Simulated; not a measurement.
# Relaxing Ba3P

Method: DFT PBE, scalar-relativistic, plane waves, PAW. Cutoff 420 eV, Γ-centred k mesh, Gaussian smearing, no spin polarisation in the final step.

Ba3P was placed on the Li3N structure type (P6/mmm, No. 191), with P in place of N, Ba in place of Li, at a guessed volume.

```xyz
4
Lattice="5.3028 0.0000 0.0000 -2.6514 4.5923 0.0000 0.0000 0.0000 5.5965" Properties=species:S:1:pos:R:3 pbc="T T T"
Ba    0.0000    0.0000    2.7983
Ba    0.0000    3.0616    0.0000
Ba    2.6514    1.5308    0.0000
P     0.0000    0.0000    0.0000
```

Cell and atoms relax at zero pressure; the relaxation can't lower the symmetry of the start. After a coarse first stage the cell is made exact in the group found at 0.06 Å.

The zero of energy is the elements' standard structures at the same level; no fitted shifts are applied.

(1) Which crystal results?

(2) What are its volume, energy, density and gap?

## Answers

(1) It keeps P6/mmm (No. 191). The result has the Li3N structure. Conventional cell: a = 5.825 Å, c = 6.356 Å. Around Ba on Wyckoff site b (1 atom of the primitive cell) lie 2 P at 3.18 Å; Ba on Wyckoff site c (2 atoms of the primitive cell) has 3 Ba at 3.36 Å and 3 P at 3.36 Å; P is coordinated by 8 Ba at 3.18–3.36 Å.

```cif
data_structure
_symmetry_space_group_name_H-M 'P6/mmm'
_symmetry_Int_Tables_number 191
_cell_length_a 5.8249
_cell_length_b 5.8249
_cell_length_c 6.3564
_cell_angle_alpha 90.000
_cell_angle_beta 90.000
_cell_angle_gamma 120.000
_cell_volume 186.78
loop_
_atom_site_label
_atom_site_type_symbol
_atom_site_symmetry_multiplicity
_atom_site_Wyckoff_symbol
_atom_site_fract_x
_atom_site_fract_y
_atom_site_fract_z
_atom_site_occupancy
Ba1 Ba 1 b 0.00000 0.00000 0.50000 1
Ba2 Ba 2 c 0.33333 0.66667 0.00000 1
P1 P 1 a 0.00000 0.00000 0.00000 1
```

(2) The volume per atom is 46.69 Å³, the density is 3.94 g/cm³ and the energy over the elements is -0.37 eV/atom. The gap on the 12×12×8 mesh is 0 eV (a metal).

The final run used a 12×12×8 mesh on its 4-atom cell and 0.10 eV smearing. For metals, differences of a few meV/atom aren't resolved. A structure relaxed within its symmetry needn't be a true minimum.

Cost: 3 runs of about 1.8 core-minutes in all, on Intel Xeon Platinum 8375C (Ice Lake) (shared hosts).